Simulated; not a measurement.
Input deck for the program, then the block of the output on the nuclei.

The cell is a structure deposited in the COD, relaxed with PBE at fixed cell and then changed (volume scaled by 0.96, ions relaxed).

```yaml
crystal:
  lattice:
    - [3.6273047189, 0.0, 0.0]
    - [0.0, 6.1329761864, 0.0]
    - [0.0, 0.0, 7.6886627629]
  atoms:
    - { symbol: Ta, position: [0.5, 0.5, 0.5] }
    - { symbol: Ta, position: [0.5, 0.5, 0.0] }
    - { symbol: Ta, position: [0.0, 0.0, 0.5] }
    - { symbol: Ta, position: [0.0, 0.0, 0.0] }
    - { symbol: O, position: [0.9985793429, 0.6779739153, 0.5] }
    - { symbol: O, position: [0.0014206571, 0.3220260847, 0.5] }
    - { symbol: O, position: [0.0014206571, 0.6779739153, 0.0] }
    - { symbol: O, position: [0.9985793429, 0.3220260847, 0.0] }
    - { symbol: O, position: [0.5, 0.5, 0.75] }
    - { symbol: O, position: [0.5, 0.5, 0.25] }
    - { symbol: O, position: [0.5, 0.0, 0.5] }
    - { symbol: O, position: [0.5, 0.0, 0.0] }
    - { symbol: O, position: [0.0, 0.0, 0.75] }
    - { symbol: O, position: [0.0, 0.0, 0.25] }
kpoints:
  mp_grid: { grid: [6, 4, 3] }
scf:
  occupations: { method: fermi_dirac, width: 0.02 }
hamiltonian:
  xc: pbe
  pseudopotentials: { kind: paw, frozen_core: stored }
output:
  forces: true
  stress: true
  populations: true
  efg: { quadrupole_moments_barn: { Ta: 3.17, O: -0.02558 } }
  write_density: true
  write_potential: true
  elf: true
  volumetric_format: npy
relax:
  f_tol: 0.02
  max_steps: 60
```

```sh
dft run input.yaml --threads 1 --pin off --max-ram 3072MiB --backend cpu --events-out ev --progress --plain --runs-dir out
```

The run relaxes the ions first, and the block belongs to the relaxed positions.

Of the output, the block on the nuclei alone is shown; the set-up, the SCF iterations, energies, forces and stress are cut. One atom of each set with nearly equal values is shown.

```
--- PAW observables at the nuclei: V_zz in 10²¹ V/m², potentials from the cell's mean, atoms counted from 1 ---
  atom   1  Ta V_zz =   +67.908313   η = 0.8050   by run symmetry: allowed   C_q = +5205.1898 MHz
            electrostatic potential = -14486.245750 V   contact ρ = none
  atom   3  Ta V_zz =   -50.119328   η = 0.9078   by run symmetry: allowed   C_q = -3841.6595 MHz
            electrostatic potential = -14490.054794 V   contact ρ = none
  atom   5  O  V_zz =    +6.300177   η = 0.4371   by run symmetry: allowed   C_q = -3.8968 MHz
            electrostatic potential = -626.739715 V   contact ρ = none
  atom   9  O  V_zz =    +2.689235   η = 0.8260   by run symmetry: allowed   C_q = -1.6634 MHz
            electrostatic potential = -626.542177 V   contact ρ = none
  atom  11  O  V_zz =    +7.505782   η = 0.1761   by run symmetry: allowed   C_q = -4.6425 MHz
            electrostatic potential = -627.675167 V   contact ρ = none
  atom  13  O  V_zz =    -2.123160   η = 0.6826   by run symmetry: allowed   C_q = +1.3132 MHz
            electrostatic potential = -628.548647 V   contact ρ = none
```

The relaxation (3 steps) took 33 s of wall time (33 s of CPU time) and 0.59 GiB at its peak, on 1 thread of Intel Xeon Platinum 8488C (Sapphire Rapids) (x86_64; 8 cores open to the job, memory cap 3.0 GiB, no GPU), a shared host with a load of 0.4 a core.

This high-symmetry form of Ta2O5 is unstable when cold, to bending of the straight metal–oxygen–metal chains of this idealised model. The symmetry of the cell holds that distortion back, wholly or in part, and it would change the field gradients, the more the larger the distortion. Without spin–orbit coupling the gradients at and beside Ta can be off by some per cent, at some sites by more. With a gap of 0.4 eV on this mesh, the gradients can still move by some per cent as the k-mesh gets denser. At this changed cell the PBE pressure is 20 GPa.
